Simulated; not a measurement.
Computed with an electronic-structure code, DFT PBE, scalar-relativistic, plane waves, PAW. Cutoff 420 eV, Γ-centred meshes of about 0.25 Å⁻¹ or finer for metals and 0.3 Å⁻¹ for insulators (2π included), Gaussian smearing. Collinear spin where magnetic atoms keep a moment.

Relaxed structures of HfTi2S4, with energies over the first row. Coordination counts S atoms around Hf and Ti (those within 1.25 times the shortest such distance or 1.15 times the sum of covalent radii).

```csv
#,form,sites,V (Å³/atom),coordination,ΔE (meV/atom),moments
1,Cm,"Hf 2a; Ti 2a, 2a; S 2a, 2a, 2a, 2a",18.1,"Hf 6, Ti 6",0,ferromagnetic moments up to 0.6 μB
2,C2/m,"Hf 2a; Ti 4i; S 4i, 4i",18.2,"Hf 6, Ti 6",12,no moments
```

A further structure, relaxed alike (no moments):

```
Hf Ti S
1.0
     3.36586    0.00000    0.00000
    -1.68293    2.91492    0.00000
     0.00000    0.00000   12.90957
Hf Ti S
1 2 4
Cartesian
  0.0000 0.0000 0.0000
  0.0000 0.0000 9.5111
  0.0000 0.0000 3.3984
  1.6829 0.9716 11.1744
  0.0000 1.9433 1.7352
  1.6829 0.9716 4.7948
  0.0000 1.9433 8.1148
```

Task: Place it among the others.

Result: It is the highest, 89 meV/atom above row 1, with space group P-3m1 (No. 164) and 18.1 Å³/atom. Counting S atoms around Hf and Ti, this cell and row 1 both have Hf 6, Ti 6. Around Hf lie 6 S at 2.61 Å, 6 Hf at 3.37 Å and 2 Ti at 3.40 Å; Ti has 3 S at 2.39 Å, 3 S at 2.56 Å, 6 Ti at 3.37 Å and 1 Hf at 3.40 Å; around S on its first site lie 3 Ti at 2.56 Å and 3 Hf at 2.61 Å; S on its second site has 3 Ti at 2.39 Å.

For metals, differences of a few meV/atom aren't resolved. No dispersion correction is applied, so the spacing and binding between layers, chains or molecules are poorly described (P-3m1), and this can change margins and order among such cells. Spin–orbit coupling, which can matter for Hf, is left out. Trial moments fell under 0.15 μB along the way in C2/m and P-3m1; another start might hold them. With atoms moved at random, row 2 and the further cell came back. Row 1 had no clear such test and can be a saddle point.

Timing: 5 of the runs behind this (PBE cell relaxation; inputs of 7 atoms) took 20 s to 12 min of wall time each (median 1.8 min), on one thread of Intel Xeon 6975P-C (Granite Rapids). Launch command: `dft run input.yaml --threads 1 --pin off --max-ram 2560MiB --backend cpu --events-out ev --progress --plain --runs-dir out`. The hosts were shared with other jobs. The program was a development build.
